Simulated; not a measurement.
## 4 guesses for K₃Lu₃Hg₂ and where they end

Computed with DFT PBE, scalar-relativistic, plane waves, PAW. All cells share a 420 eV cutoff and Γ-centred k meshes spaced about 0.3 Å⁻¹ or finer (0.25 for metals, 2π included). No spin polarisation in the final relaxations.

Each guess was relaxed in cell and atoms at zero pressure, within the symmetry of its start. All energies are static (0 K, no zero-point motion). Coordination counts all near atoms (those within 1.25 times the shortest distance at each site; a plus sign parts nearer from farther groups; a slash parts the counts of unlike sites).

| guess | made from | start group | V start (Å³/atom) | end group | V end (Å³/atom) | coordination at the end | gap on mesh (eV) | E over the lowest end (meV/atom) |
| --- | --- | --- | --- | --- | --- | --- | --- | --- |
| 1 | Mn3Fe3Ge2 type | P-6m2 | 25.2 | P-6m2 | 32.5 | K 12, Lu 12, Hg 12 | 0 | 58 |
| 2 | random cell | R-3m | 29.2 | R-3m | 32.4 | K 12, Lu 12, Hg 12 | 0 | 52 |
| 3 | random cell | R-3m | 35.4 | ? | ? | ? | ? | ? |
| 4 | K3Ag3As2 type | R-3m | 29.7 | R-3m | 40.6 | K 13/18, Lu 6, Hg 3+1 | 0 | 0 |

Guess 3 as it starts:

```
K Lu Hg
1.0
     3.44962    1.99164    6.87243
    -3.44962    1.99164    6.87243
     0.00000   -3.98328    6.87243
K Lu Hg
3 3 2
Direct
  0.00000 0.00000 0.50000
  0.50000 0.00000 0.00000
  0.00000 0.50000 0.00000
  0.50000 0.50000 0.00000
  0.00000 0.50000 0.50000
  0.50000 0.00000 0.50000
  0.42847 0.42847 0.42847
  0.57153 0.57153 0.57153
```

Q: Fill in the missing row: what does this guess relax into, and where does it rank?

A: It ends in space group R-3m (No. 166), with a = 7.147 Å, c = 21.515 Å, 39.7 Å³/atom and no gap. It lies 100 meV/atom over the lowest end, above guess 1 and so the highest of the set. Counting all near atoms, this end has K 12, Lu 2+4, Hg 4 and the lowest (guess 4) has K 13/18, Lu 6, Hg 3+1.

```cif
data_structure
_symmetry_space_group_name_H-M 'P 1'
_symmetry_Int_Tables_number 1
_cell_length_a 8.2741
_cell_length_b 8.2741
_cell_length_c 8.2741
_cell_angle_alpha 51.175
_cell_angle_beta 51.175
_cell_angle_gamma 51.175
_cell_volume 317.25
loop_
_atom_site_label
_atom_site_type_symbol
_atom_site_fract_x
_atom_site_fract_y
_atom_site_fract_z
_atom_site_occupancy
K1 K 0.00000 0.00000 0.50000 1
K2 K 0.50000 0.00000 0.00000 1
K3 K 0.00000 0.50000 0.00000 1
Lu1 Lu 0.50000 0.50000 0.00000 1
Lu2 Lu 0.00000 0.50000 0.50000 1
Lu3 Lu 0.50000 0.00000 0.50000 1
Hg1 Hg 0.43444 0.43444 0.43444 1
Hg2 Hg 0.56556 0.56556 0.56556 1
```

Formation energies are uncorrected and refer to the elements' standard structures at the same level. The references include crystalline Hg.

Q: Is the lowest end bound against the elements?

A: No: its formation energy is +0.16 eV/atom. A positive value: parting into the elements would lower its energy.

For metals, differences of a few meV/atom aren't resolved. Spin–orbit coupling, which can matter for Hg, is left out. Cells relaxed within their symmetry can be saddle points. A lower structure may well exist outside this small set. Some types were kept out of the candidates beforehand, so the set may lack a known form.

Timing: 8 of the runs behind this (PBE cell relaxation; inputs of 8 atoms) needed 54 s to 9.3 min of wall time each (median 3.2 min), on one thread of Arm Neoverse V1. Launch command: `dft run input.yaml --threads 1 --pin off --max-ram 2560MiB --backend cpu --events-out ev --progress --plain --runs-dir out`. The hosts were shared, so the times are rough. The program was a development build.
